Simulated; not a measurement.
Predict the output of the script below (unnamed code through its Python package).

`insb3_transition.py`:
```python
# -*- coding: utf-8 -*-
"""Enthalpies of two structures of InSb3 under pressure."""

import warnings

import dft as az
import numpy as np


def reo3(A, B, a):
    return (
        az.Lattice.cubic(a)
        .space_group(221)
        .atom(A, [0, 0, 0])
        .atom(B, [0.5, 0, 0])
    )


def fe3al(first, second, a):
    return (
        az.Lattice.fcc(a)
        .space_group(225)
        .atom(first, [0, 0, 0])
        .atom(second, [0.5, 0.5, 0.5])
        .atom(second, [0.25, 0.25, 0.25])
        .primitive()
    )


def run_phase(name, crystal, pressure=0.0):
    calc = (
        crystal.calculation()
        .functional("PBEsol")
        .basis(31 * az.Ry)
        .kpoints(spacing=0.3)
        .occupations("gaussian", width=0.01)  # the run then minimises F = E - TS
    )
    calc = calc.relax(force_tolerance=0.01, max_steps=60, cell=True, pressure=pressure)
    return calc.run()


def volume_per_atom(outcome):
    return abs(np.linalg.det(outcome.lattice.cell_ang)) / len(outcome.lattice.sites)

warnings.simplefilter("ignore", az.DeckWarning)

phases = {}
phases["ReO3"] = reo3("In", "Sb", 5.25)
phases["Fe3Al"] = fe3al("In", "Sb", 7.63)

# H = E + PV, with 1 eV per cubic angstrom equal to 160.2 GPa
pressures = [0, 5, 10, 20]
enthalpy, volume = {name: [] for name in phases}, {name: [] for name in phases}
for p in pressures:
    for name, crystal in phases.items():
        o = run_phase(name, crystal, pressure=p)
        volume[name].append(volume_per_atom(o))
        enthalpy[name].append(o.report["energy_sigma0_ev"] / len(o.lattice.sites) + p * volume[name][-1] / 160.21766)
gap = np.array(enthalpy["Fe3Al"]) - np.array(enthalpy["ReO3"])
rows = [(p, va, vb, 1000 * d) for p, va, vb, d in zip(pressures, volume["ReO3"], volume["Fe3Al"], gap)]
print("   P (GPa)  V ReO3 (A^3/atom)  V Fe3Al (A^3/atom)  H(Fe3Al) - H(ReO3) (meV/atom)")
for row in rows:
    print(f"{row[0]:10d}  {row[1]:17.3f}  {row[2]:18.3f}  {row[3]:+29.1f}")
crossings = [p0 - g0 * (p1 - p0) / (g1 - g0) for p0, p1, g0, g1 in zip(pressures, pressures[1:], gap, gap[1:]) if g0 * g1 < 0]
print("crossing near", [round(float(p), 1) for p in crossings], "GPa") if crossings else print("no crossing in this range")
```

```console
$ python insb3_transition.py
   P (GPa)  V ReO3 (A^3/atom)  V Fe3Al (A^3/atom)  H(Fe3Al) - H(ReO3) (meV/atom)
         0             44.300              25.786                         -896.6
         5             39.205              24.152                        -1414.0
        10             36.207              22.960                        -1853.7
        20             32.380              21.247                        -2608.5
no crossing in this range
```

What to keep in mind:
- At a fixed pressure a relaxation lowers the enthalpy F + PV, while F alone can rise.
- Only these two structures are compared, at zero temperature and with their symmetry kept; either may be hypothetical, and another phase may be lower than both. Differences under about 40 meV an atom lie within the error of mesh and functional.
- The cells are prototypes set up for this calculation and needn't exist.
- Wall time of the script: 120 s on 1 thread of Arm Neoverse V1 (shared host), peak memory 0.51 GiB.
